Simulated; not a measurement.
The calculation used DFT PBE, scalar-relativistic, plane waves, PAW. Cutoff 420 eV, Γ-centred meshes of about 0.25 Å⁻¹ or finer for metals and 0.3 Å⁻¹ for insulators (2π included), Gaussian smearing. These runs have no spin polarisation.

A search over trial structures of TaNb2O5 gave this relaxed cell.

```cif
data_structure
_symmetry_space_group_name_H-M 'Cm'
_symmetry_Int_Tables_number 8
_cell_length_a 9.4633
_cell_length_b 4.1478
_cell_length_c 6.4800
_cell_angle_alpha 90.000
_cell_angle_beta 131.535
_cell_angle_gamma 90.000
_cell_volume 190.39
loop_
_atom_site_label
_atom_site_type_symbol
_atom_site_symmetry_multiplicity
_atom_site_Wyckoff_symbol
_atom_site_fract_x
_atom_site_fract_y
_atom_site_fract_z
_atom_site_occupancy
Ta1 Ta 2 a 0.52070 0.50000 0.03940 1
Nb1 Nb 2 a 0.79768 0.00000 0.38732 1
Nb2 Nb 2 a 0.18387 0.00000 0.57807 1
O1 O 2 a 0.49109 0.00000 0.98887 1
O2 O 2 a 0.81556 0.50000 0.39011 1
O3 O 2 a 0.22506 0.50000 0.64578 1
O4 O 2 a 0.06435 0.00000 0.76830 1
O5 O 2 a 0.90302 0.00000 0.20216 1
```

**Question.** Is it a true minimum?

**Answer.** As far as tested, yes. The phonons at Γ show no imaginary mode. (Phonon run: 8×8×6 k mesh, Gaussian smearing of 0.10 eV.) After random moves of the atoms it relaxes back. Other q points weren't tested. The optical modes at Γ run from 119 to 704 cm⁻¹. Ta is surrounded by 6 O at 1.98–2.21 Å, 1 Nb at 2.72 Å, 2 Nb at 2.90 Å and 3 Nb at 3.24–3.28 Å; around Nb on its first site lie 6 O at 2.00–2.27 Å, 2 Ta at 2.90 Å, 3 Nb at 2.96–2.98 Å and 1 Ta at 3.24 Å; Nb on its second site is surrounded by 6 O at 2.10–2.30 Å, 1 Ta at 2.72 Å, 3 Nb at 2.96–2.98 Å and 2 Ta at 3.28 Å; O on its first site is surrounded by 2 Ta at 2.09 Å and 2 Nb at 2.27–2.30 Å; 4 more sites not described.

These runs have no spin–orbit coupling, which can matter for Ta. An odd number of electrons in the primitive cell allows no gap without spin; a larger cell or a magnetic state could open one. Phonons of metals hang on the k mesh and the smearing.

Wall-clock times, where recorded: PBE cell relaxation (8 atoms), 5.7 min on one thread; PBE phonon run, 7.6 min on 3 threads. They ran on Intel Xeon at 2.7 GHz. Launch command of the longer: `dft run input.yaml --threads 3 --pin off --max-ram 7680MiB --backend cpu --events-out ev --progress --plain --runs-dir out`. The times give a sense of scale, and aren't a controlled comparison. The hosts were shared with other jobs. The program was a development build.
